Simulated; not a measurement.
SrHfO3 on the sites of the cubic perovskite structure (relaxed group Pm-3m) at its r2SCAN geometry, run in a plane-wave code at 3 levels of theory. The cell comes from a prototype generator: it can be a known phase or a hypothetical one. No magnetic order is allowed.

The PBE+SOC input:
```yaml
crystal:
  lattice:
    - [4.1180612332, 0.0, 0.0]
    - [0.0, 4.1180612332, 0.0]
    - [0.0, 0.0, 4.1180612332]
  atoms:
    - { symbol: Sr, position: [0.0, 0.0, 0.0] }
    - { symbol: Hf, position: [0.5, 0.5, 0.5] }
    - { symbol: O, position: [0.5, 0.0, 0.5] }
    - { symbol: O, position: [0.5, 0.5, 0.0] }
    - { symbol: O, position: [0.0, 0.5, 0.5] }
kpoints:
  mp_grid: { grid: [6, 6, 6] }
  band_path:
    path: [[0.0, 0.0, 0.0], [0.0, 0.5, 0.0], [0.5, 0.5, 0.0], [0.5, 0.5, 0.5]]
    npoints: 1
hamiltonian:
  xc: pbe
scf:
  occupations: { method: fixed }
  n_extra_bands: 10
magnetization:
  noncollinear: true
  spin_orbit: true
output:
  forces: true
  stress: true
  eigenvalues: true
```

Main results, then, where recorded, the levels near the gap in eV from the Fermi energy (columns number the bands from 0), one row a point of the path (Γ, X, M, R):
```
Crystal: 5 atoms, lattice volume = 69.836 Å³
Symmetry: 48 space group operations + 48 with time reversal
Magnetic group: BNS 221.93 (UNI 1595)
```
```
Basis set: ecut = 420 eV, 1357 PW (Γ)
k-points: 20 of 216
SCF converged after 10 iterations
Free energy (F): -20996.161950 eV
Fermi energy:    10.952361 eV
--- Stress (GPa, compression-positive) ---
        3.744269       0.000000       0.000000
        0.000000       3.744269       0.000000
        0.000000       0.000000       3.744269
  P = ⅓ Tr σ = 3.7443 GPa (37.443 kbar)
```
```tsv
band_46	band_47	band_48	band_49	band_50	band_51	band_52	band_53	band_54	band_55	band_56	band_57	band_58	band_59
-0.953	-0.953	-0.357	-0.357	-0.096	-0.096	-0.096	-0.096	3.735	3.735	3.735	3.735	3.984	3.984
-1.875	-1.875	-1.603	-1.603	-0.515	-0.515	-0.267	-0.267	4.375	4.375	6.511	6.511	6.516	6.516
-1.416	-1.416	-1.375	-1.375	-0.864	-0.864	-0.076	-0.076	6.444	6.444	6.608	6.608	6.751	6.751
-3.444	-3.444	-0.018	-0.018	0.000	0.000	0.000	0.000	6.182	6.182	6.244	6.244	6.244	6.244
```

The PBE+SOC gap is indirect, 3.73 eV (R to Γ), below the direct gap of 3.83 eV at Γ.

r2SCAN. Against the first input these blocks differ (the band path and keys that only write files left aside):
```yaml
hamiltonian:
  xc: r2scan
scf:
  occupations: { method: fixed }
  n_extra_bands: 5
```
(magnetization left out)

```
Basis set: ecut = 500 eV, 1791 PW (Γ)
k-points: 20 of 216
SCF converged after 7 iterations
Free energy (F): -21004.198215 eV
Fermi energy:    10.594021 eV
--- Stress (GPa, compression-positive) ---
        0.007015       0.000000       0.000000
        0.000000       0.007015       0.000000
        0.000000       0.000000       0.007015
  P = ⅓ Tr σ = 0.0070 GPa (0.070 kbar)
```
```tsv
band_23	band_24	band_25	band_26	band_27	band_28	band_29
-0.991	-0.217	-0.217	-0.217	4.371	4.371	4.371
-2.033	-1.613	-0.428	-0.428	4.925	7.170	7.183
-1.410	-1.410	-0.915	-0.068	7.112	7.112	7.422
-3.496	0.000	0.000	0.000	6.901	6.901	6.901
```

r2SCAN gives an indirect gap of 4.37 eV, from R to Γ; the least direct gap is 4.59 eV at Γ. The mean stress is close to zero (0.01 GPa).

**Question.** In the first input these blocks are replaced (the band path and keys that only write files left aside):
```yaml
kpoints:
  mp_grid: { grid: [4, 4, 4] }
hamiltonian:
  xc: pbe0
scf:
  occupations: { method: fixed }
  n_extra_bands: 5
```
(magnetization left out)
What comes out?

**Answer.**
```
Basis set: ecut = 420 eV, 1357 PW (Γ)
k-points: 10 of 64
Exchange kernel: α = 0.2500, full range, Wigner–Seitz truncation, v(0) = 9299.2614 eV·Å³, q-mesh 4×4×4
hybrid outer 1: dexx = +3.297e-2 eV, tail = 1.08e-3 eV
hybrid outer 2: dexx = +2.587e-6 eV, tail = 3.03e-7 eV, Δε = 1.26e-2 eV
hybrid outer 3: dexx = +2.440e-9 eV, tail = 1.44e-9 eV, Δε = 1.68e-4 eV, ΔF = 3.53e-25 eV/Å
hybrid SCF converged: 3 outer / 13 inner (+2 warm-up)
Free energy (F): -20977.267218 eV
Fermi energy:    9.508813 eV
--- Stress (GPa, compression-positive) ---
        0.151740       0.000000       0.000000
        0.000000       0.151740       0.000000
        0.000000       0.000000       0.151740
  P = ⅓ Tr σ = 0.1517 GPa (1.517 kbar)
```
```tsv
band_23	band_24	band_25	band_26	band_27	band_28	band_29
-1.048	-0.286	-0.286	-0.286	6.114	6.114	6.114
-2.187	-1.714	-0.514	-0.514	6.728	8.941	9.112
-1.522	-1.522	-1.059	-0.074	9.083	9.083	9.245
-3.736	0.000	0.000	0.000	8.643	8.643	8.643
```
The PBE0 gap is indirect, 6.11 eV (R to Γ), below the direct gap of 6.40 eV at Γ. The mean stress, +0.2 GPa, is small, and the program warns that its thresholds are loose for a hybrid's stress.

The hybrids run on coarser meshes, which limits their stresses and small splittings of levels.

Totals of different functionals, or with and without spin-orbit coupling, can't be compared.

Only the levels marked +SOC include spin-orbit coupling.

The meshes of the hybrids are coarse, so their gaps aren't converged to the digits shown.

Time and hardware: 6 timed runs behind this (inputs of 5 atoms) took 2.3 to 48 s of wall time each (median 8.6 s), on 2 threads of AMD EPYC 7R13 (Zen 3), plus one NVIDIA H100 GPU for 2 of the runs. For example: PBE band structure, 2.3 s on 2 threads; r2SCAN single point, 3 s on 2 threads; PBE relaxation, 7.5 s on 2 threads; r2SCAN relaxation, 9.7 s on 2 threads; PBE0 single point, 48 s on one NVIDIA H100 GPU, with 2 threads. The times give a sense of scale, and aren't a controlled comparison. The hosts were shared with other jobs. The program was a development build.
